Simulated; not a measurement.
Relaxed sheet of ZrIBr (a trial structure of the 1H type):

```yaml
crystal:
  lattice:
    - [3.65247, 0.00000, 0.00000]
    - [-1.82624, 3.16313, 0.00000]
    - [0.00000, 0.00000, 32.00000]
  periodic: [true, true, false]
  atoms:
    - { symbol: Zr, position: [0.00000, 0.00000, 0.50204] }
    - { symbol: Br, position: [0.33333, 0.66667, 0.55800] }
    - { symbol: I, position: [0.33333, 0.66667, 0.43996] }
```

These are results of DFT PBE+D3(BJ), scalar-relativistic, plane waves, PAW, not measurements. Cutoff 420 eV; k points 9×9×1 on the computed 3-atom cell (Γ-centred); Gaussian smearing, width 0.02 eV; no spin polarisation. The sheet is isolated along c (Coulomb cut-off).

Atoms relax at each strain; stress is positive in compression. Unstrained: gap 0.82 eV, thickness 3.777 Å.

(1) How does it respond to strain along x (y held) of -2, +2, +5 %?

Spin-orbit coupling is left out, which matters for the bands of heavy elements. An odd mesh misses points on the zone edge, so a gap read on it can be too wide.

Answers

(1)
```csv
strain (%),ΔE (meV/cell),σxx (N/m),σyy (N/m),gap,thickness (Å)
-2,11.1,1.58,0.20,0.74 eV,3.808
+2,9.9,-1.33,-0.21,0.84 eV,3.748
+5,56.8,-2.94,-0.54,0.86 eV,3.704
```

Wall times with 3 atoms in the input, where recorded: PBE+D3(BJ) cell relaxation, 43 s; PBE+D3(BJ) relaxation (3 runs), 63 to 81 s each. They ran on one thread (processor not recorded). Each time covers all that its run computed. The program was a development build.
